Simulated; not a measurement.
All numbers below come from DFT PBE, scalar-relativistic, plane waves, PAW. All cells share a 420 eV cutoff and Γ-centred k meshes spaced at most about 0.3 Å⁻¹ (about 0.25 or finer for metals, 2π included). No spin polarisation.

Each guess is relaxed in cell and atoms at zero pressure, on a coarse mesh first where it starts far from rest and then on a converged one. The steps can't lower the symmetry of the start, but it can rise. Energies are static (0 K, no zero-point motion).

Two unrelaxed guesses for Ir₄Ru:

A.

Space group P6_3/mmc (No. 194). a = 2.738 Å, b = 2.738 Å, c = 21.632 Å, α = 90.00°, β = 90.00°, γ = 120.00°
```json
{"atom": "Ru", "site": "2c", "symmetry": "-6m2", "x": "0.3333", "y": "0.6667", "z": "0.2500"}
{"atom": "Ir", "site": "4f", "symmetry": "3m.", "x": "0.3333", "y": "0.6667", "z": "0.6500"}
{"atom": "Ir", "site": "4f", "symmetry": "3m.", "x": "0.3333", "y": "0.6667", "z": "0.0500"}
```

B.

Space group I4/m (No. 87). a = 6.056 Å, b = 6.056 Å, c = 3.830 Å, α = 90.00°, β = 90.00°, γ = 90.00°
```
atom  site  symmetry       x       y       z
  Ru    2b     4/m.. 0.0000  0.0000  0.5000
  Ir    8h       m.. 0.2000  0.6000  0.5000
```

Question: Which guess leads to the lower structure, and by how much?

Answer: B ends lower, by 53 meV/atom. A: P6_3/mmc at 14.0 Å³/atom → P6_3/mmc at 14.4 Å³/atom; B: I4/m at 14.0 Å³/atom → I4/m at 14.3 Å³/atom. Counting all near atoms (those within 1.25 times the shortest distance at each site), the end of A and the end of B both have Ru 12, Ir 12. End of A. Conventional cell: a = 2.744 Å, c = 22.065 Å. Ru is surrounded by 6 Ir at 2.67 Å and 6 Ru at 2.74 Å; around Ir on its first site lie 3 Ru at 2.67 Å and 9 Ir at 2.74–2.75 Å; Ir on its second site has 12 Ir at 2.73–2.75 Å. End of B. Conventional cell: a = 6.098 Å, c = 3.857 Å. Ru is surrounded by 12 Ir at 2.72 Å; Ir has 9 Ir at 2.71–2.75 Å and 3 Ru at 2.72 Å.

Cells without such a test can be saddle points. Shaken at random and relaxed again, the end of B came back. Spin–orbit coupling, which can matter for Ir, is left out.
